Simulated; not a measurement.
ZnSbPt, a known structure type with other elements, at an estimated volume

```
CELL_PARAMETERS angstrom
4.68284 0.00504 -0.03502
-2.33705 4.11520 0.04570
-0.04512 0.04193 6.09545
ATOMIC_POSITIONS crystal
Sb 0.31978 0.65944 0.74723
Sb 0.66170 0.32992 0.24801
Pt 0.34298 0.68585 0.26064
Pt 0.67519 0.34805 0.75531
Zn 0.97781 0.98959 0.99282
Zn 0.99889 0.99141 0.49555
```

Method: r2SCAN, no spin polarisation; PAW, plane waves to 500 eV, 5×5×3 (shifted by 0, 0.5, 0 steps) mesh, gaussian occupations (width 0.1783 eV), atoms fixed.

(1) Which atom feels the largest force, and which way?

(2) What happens at the Fermi level?

(3) Is it stable against the elements?

(4) Is the cell too large or too small?

Origin: a known structure type with other elements, at an estimated volume, so it need not be a known compound. Caveats: the k mesh is coarse if the cell is a metal; wide smearing.

## Answers

(1) The largest is on Pt4: 0.38 eV/Å, components (-0.21, -0.28, 0.15). It makes 148° with the line to a nearest neighbour, Sb1 at 2.63 Å, pointing away from it.

(2) It is a metal, with about 4.1 states/eV a cell as the mean within 0.25 eV of the Fermi level, mostly Sb p (40 %), Pt d (24 %) and Zn s (16 %).

(3) 0.05 eV an atom against the elements' usual phases (free molecules for gases, crystals otherwise, with no correction for O₂ or N₂), too near zero to call. Relaxing would lower it.

(4) The pressure is -4.1 GPa (compression positive), so with the atoms held at these fractions the cell would first shrink. The principal stresses -6.0, -4.2, -2.3 GPa differ, so its shape would change too.

Run time: the run behind this (6 atoms in its input) took 33 s on one thread (processor not recorded). The program was a development build.
